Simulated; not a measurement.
# Si3N4 with Si replacing N — gradients around a point defect

Defect: Si replacing N, cell charge -1, 42 atoms; a supercell of Si3N4 (space group P6_3) built from a structure deposited in the COD, with the ions relaxed around the defect (PBE).

```yaml
crystal:
  lattice:
    - [7.59500, 0.00000, 0.00000]
    - [-3.79750, 6.57746, 0.00000]
    - [0.00000, 0.00000, 8.70690]
  atoms:
    - { symbol: Si, position: [0.71360, 0.14592, 0.10854] }
    - { symbol: Si, position: [0.77099, 0.17032, 0.44150] }
    - { symbol: Si, position: [0.77097, 0.17030, 0.77559] }
    - { symbol: Si, position: [0.59568, 0.76186, 0.27628] }
    - { symbol: Si, position: [0.58952, 0.76439, 0.60854] }
    - { symbol: Si, position: [0.59566, 0.76183, 0.94078] }
    - { symbol: Si, position: [0.83941, 0.58790, 0.10851] }
    - { symbol: Si, position: [0.83045, 0.60058, 0.44367] }
    - { symbol: Si, position: [0.83043, 0.60057, 0.77342] }
    - { symbol: Si, position: [0.23457, 0.82489, 0.27835] }
    - { symbol: Si, position: [0.23688, 0.82563, 0.60854] }
    - { symbol: Si, position: [0.23457, 0.82489, 0.93870] }
    - { symbol: Si, position: [0.38727, 0.22680, 0.10855] }
    - { symbol: Si, position: [0.41767, 0.23181, 0.44340] }
    - { symbol: Si, position: [0.41767, 0.23182, 0.77371] }
    - { symbol: Si, position: [0.18548, 0.40797, 0.29339] }
    - { symbol: Si, position: [0.17948, 0.39936, 0.60856] }
    - { symbol: Si, position: [0.18546, 0.40795, 0.92371] }
    - { symbol: Si, position: [0.00747, 0.39926, 0.10855] }
    - { symbol: N, position: [0.03132, 0.31696, 0.45169] }
    - { symbol: N, position: [0.03130, 0.31691, 0.76542] }
    - { symbol: N, position: [0.68437, 0.01805, 0.28070] }
    - { symbol: N, position: [0.69703, 0.02577, 0.60854] }
    - { symbol: N, position: [0.68436, 0.01803, 0.93638] }
    - { symbol: N, position: [0.66952, 0.69451, 0.10854] }
    - { symbol: N, position: [0.66417, 0.69195, 0.44513] }
    - { symbol: N, position: [0.66410, 0.69188, 0.77194] }
    - { symbol: N, position: [0.97222, 0.70423, 0.28332] }
    - { symbol: N, position: [0.97501, 0.67627, 0.60854] }
    - { symbol: N, position: [0.97220, 0.70425, 0.93376] }
    - { symbol: N, position: [0.30817, 0.96673, 0.10855] }
    - { symbol: N, position: [0.31035, 0.97197, 0.44443] }
    - { symbol: N, position: [0.31032, 0.97198, 0.77263] }
    - { symbol: N, position: [0.32576, 0.28947, 0.28196] }
    - { symbol: N, position: [0.34367, 0.30313, 0.60856] }
    - { symbol: N, position: [0.32573, 0.28944, 0.93516] }
    - { symbol: N, position: [0.33986, 0.66967, 0.92720] }
    - { symbol: N, position: [0.33988, 0.66968, 0.28989] }
    - { symbol: N, position: [0.32993, 0.66020, 0.60853] }
    - { symbol: N, position: [0.64034, 0.33002, 0.10855] }
    - { symbol: N, position: [0.67859, 0.33744, 0.44047] }
    - { symbol: N, position: [0.67859, 0.33742, 0.77662] }
```

Sites (sets of like atoms) are named by element and the number of their first atom in this list.

The defect sits at fractional position (0.0075, 0.3993, 0.1085).

Computed with an electronic-structure code: DFT, r2SCAN, plane waves and PAW, scalar-relativistic, 500 eV cutoff, Γ-centred 3×3×2 k-points, Fermi–Dirac smearing 0.01 eV, cell charge -1.

Conventions: |V_zz| ≥ |V_yy| ≥ |V_xx|, η = (V_xx − V_yy)/V_zz, C_Q = eQV_zz/h.

Moments used: Q(14N) = 20.44 mb. A dash for C_Q marks nuclei without such a moment.

(1) What gradients do the nuclei at and around the defect feel?

## Answers

(1) The run is not spin-polarised.

```csv
site,atoms alike,distance (Å),to the next image (Å),V_zz (10²¹ V/m²),η,C_Q (MHz)
Si19,1,0.00,7.59,-1.12,0.78,–
Si18,1,2.08,6.48,-4.46,0.25,–
Si16,1,2.08,6.48,-4.46,0.25,–
Si1,1,2.10,5.52,-2.63,0.02,–
Si7,1,2.35,5.63,-0.86,0.77,–
N40,1,2.57,5.09,3.63,0.95,1.79
N37,1,2.81,5.55,-4.88,0.43,-2.41
N38,1,2.81,5.55,-4.88,0.43,-2.41
N28,1,2.89,5.37,-4.78,0.17,-2.36
N35,1,5.28,5.28,-5.02,0.00,-2.48
Si5,1,5.82,5.82,0.76,0.76,–
```

The nearest sites are listed, then the nearest (where missing) and the farthest of each element: 11 of 42 sites, with |V_zz| up to 5.16 on the others.

In the pure host the sites of N and Si aren't cubic and carry a gradient already, which isn't given here, so their values aren't the defect's effect alone.

The antisite atom has 4 Si at 2.08–2.35 Å. It stands 0.7 Å off the host's site.

The defect repeats with the cell of 42 atoms, so it feels its images. N35 and Si5 lie about as near to a second image as to the first, so V_zz and η there (zeros too) aren't those beside a lone defect. A uniform background compensates the cell's charge. The cell keeps the host's lattice, and with the defect in it the r2SCAN pressure is 9 GPa (in a charged cell this depends on the convention for the mean potential). Where η is near 1 the sign of V_zz means little. At these positions the forces reach 0.3 eV/Å with r2SCAN.

Cost: the run behind this (42 atoms in its input) needed 3.8 min of wall time on one thread of Intel Xeon Platinum 8259CL (Skylake/Cascade Lake), with a peak memory of 1.8 GiB. The command was `dft run input.yaml --threads 1 --pin off --max-ram 3072MiB --backend cpu --events-out ev --progress --plain --runs-dir out`. The machine was shared, so the time is rough. The program was a development build.
